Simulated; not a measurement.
**Two states of GdInAu**

```
CELL_PARAMETERS angstrom
7.97647 -0.06820 -0.02251
-4.04729 6.40516 -0.00177
-0.01164 -0.00777 3.96701
ATOMIC_POSITIONS crystal
Au 0.00936 0.00419 0.42542
Au 0.32214 0.68310 0.04143
Au 0.65808 0.32238 0.02064
Gd 0.59295 0.00010 0.53951
Gd 0.40409 0.39094 0.52283
Gd 0.97661 0.56073 0.50729
In 0.24002 0.98695 0.05568
In 0.76905 0.75513 0.00052
In 0.00793 0.26584 0.00271
```

Level: PBE; 420 eV; 3×3×5 (shifted by 0, 0.5, 0.5 steps) mesh; fermi-dirac occupations (width 0.1 eV); the program, fixed geometry.

State A: Gd4 up, Gd5 up, Gd6 up (collinear spin). State B: Gd4 up, Gd5 down, Gd6 up (collinear spin).

Task: Compare the two self-consistent states.

Result: State A is lower by 1.7 meV an atom at zero smearing. So small a gap isn't resolved on this mesh where a state is a metal.

```json
{"state": "A", "free energy (meV/atom)": "0.0", "largest moment in a small sphere (μB)": "6.95", "net moment (μB/cell)": "21.49", "gap on mesh (eV)": "metal", "pressure (GPa)": "10.7", "largest force (eV/Å)": "5.29"}
{"state": "B", "free energy (meV/atom)": "1.3", "largest moment in a small sphere (μB)": "6.93", "net moment (μB/cell)": "7.11", "gap on mesh (eV)": "metal", "pressure (GPa)": "10.8", "largest force (eV/Å)": "5.29"}
```

Origin: a strained cell with displaced atoms, so it need not be a known compound. Caveats: the k mesh is coarse if the cell is a metal; atoms or cell far from equilibrium; f shells without a U or exact exchange are poorly placed.

Time and hardware: of two timed runs behind this (inputs of 9 atoms), the shorter took 89 s of wall time and the longer 90 s, on 2 threads (processor not recorded). The program was a development build.
